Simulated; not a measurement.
CsCl built on the wurtzite prototype (it has left that coordination), relaxed with r2SCAN. It is hexagonal, P6_3/mmc (No. 194); conventional cell a = 5.939 Å, c = 6.954 Å, 53.10 Å³ an atom. Cs has 5 Cl at 3.43–3.48 Å; Cl has 5 Cs at 3.43–3.48 Å. The cell started from the wurtzite prototype, but the relaxation took it to the higher symmetry P6_3/mmc (No. 194), so the name no longer describes it.

The axes x, y and z are those of this cell:
```
CELL_PARAMETERS angstrom
5.93878 0.00000 0.00000
-2.96939 5.14314 0.00000
0.00000 0.00000 6.95441
ATOMIC_POSITIONS crystal
Cs 0.33333 0.66667 0.93749
Cs 0.66667 0.33333 0.43749
Cl 0.33333 0.66667 0.43751
Cl 0.66667 0.33333 0.93751
```

Unstrained: With PBE the gap is 4.492 eV and direct, at Γ. r2SCAN gives a direct gap of 5.088 eV at Γ. Meshes: PBE 6×6×4, r2SCAN 6×6×4. Strains are changes of length per length. After each strain the atoms were relaxed again with r2SCAN within the symmetry that the strain leaves, so tilts or polar shifts that break it weren't tested; points keep the names that they have in the unstrained zone. Values at 0 K without nuclear motion; spin polarisation is off, and the phase may be a hypothetical one.

Q: Apply isotropic -3.0 % on every length. How far does the gap move, against the unstrained cell?

A: PBE: the gap goes from 4.492 to 4.563 eV (+0.071 eV). r2SCAN: the gap goes from 5.088 to 5.119 eV (+0.031 eV). The r2SCAN energy rises by 16.7 meV an atom.

Q: Estimate what uniaxial +2.5 % along x, other directions held does to the gap.

A: PBE: the gap goes from 4.492 to 4.445 eV (-0.047 eV). r2SCAN: the gap goes from 5.088 to 5.051 eV (-0.037 eV). The r2SCAN energy rises by 1.3 meV an atom.

Spin-orbit coupling is left out.

Wall-clock times with 4 atoms in the input: PBE single point (3 runs), 5.6 to 10 s each; r2SCAN single point (3 runs), 14 to 24 s each. They ran on 2 threads of Intel Xeon Platinum 8259CL (Skylake/Cascade Lake). Launch command: `dft run input.yaml --threads 2 --pin off --max-ram 2211MiB --backend cpu --events-out ev --progress --plain --runs-dir out`. This isn't a like-for-like benchmark. The hosts were shared, and the program was a development build.
